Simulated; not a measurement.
A crystal relaxed with r2SCAN has space group Fm-3m (No. 225) and a = 6.108 Å.

```json
{"atom": "Li", "site": "8c", "x": "0.2500", "y": "0.7500", "z": "0.7500"}
{"atom": "Li", "site": "4b", "x": "0.5000", "y": "0.0000", "z": "0.0000"}
{"atom": "Xx", "site": "4a", "x": "0.0000", "y": "0.0000", "z": "0.0000"}
```

With r2SCAN the valence top lies at K–Γ (0.82 of the way from K) and the conduction bottom at X, 1.64 eV higher; the smallest vertical gap, at Γ, is 3.10 eV. With HSE06 the valence top lies at K–Γ (0.82 of the way from K) and the conduction bottom at X, 1.77 eV higher; the smallest vertical gap, at Γ, is 3.22 eV. PBE gives an indirect gap of 1.18 eV, from K–Γ (0.80 of the way from K) to X; the least direct gap is 2.40 eV at Γ. Meshes: r2SCAN 8×8×8, HSE06 6×6×6, PBE 8×8×8. r2SCAN's ε∞ is 7.5 in all directions.

**Question.** Which element is Xx?
A. As
B. P
C. Sb
D. Bi

**Answer.** A. Xx is As: Li3As built on the BiF3 prototype. Around Li lie 4 Li at 2.64 Å and 4 As at 2.64 Å; around Li lie 8 Li at 2.64 Å and 6 As at 3.05 Å; around As lie 14 Li at 2.64–3.05 Å.

(Calculated; spin-unpolarised; the phase may be known or hypothetical.)

Spin-orbit coupling is left out.

Where an edge lies off the special points, it is a point of the mesh or the k point where a search put PBE's edge or least direct gap, reused for the other functionals, whose own edges may lie a little apart; PBE's own value is read along its path and can be a few hundredths of an eV high.

The meshes of the hybrids are coarse, so their gaps aren't converged to the digits shown.

Timing: 8 timed runs behind this (inputs of 4 atoms) took 1.2 to 87 s of wall time each (median 3.8 s), on 2 threads of Arm Neoverse V1. For example: PBE band structure, 1.5 s; r2SCAN single point, 3 s; PBE relaxation, 3.7 s; r2SCAN relaxation, 4 s; HSE06 single point, 87 s. Each time covers all that its run computed. The hosts were shared with other jobs. The program was a development build.
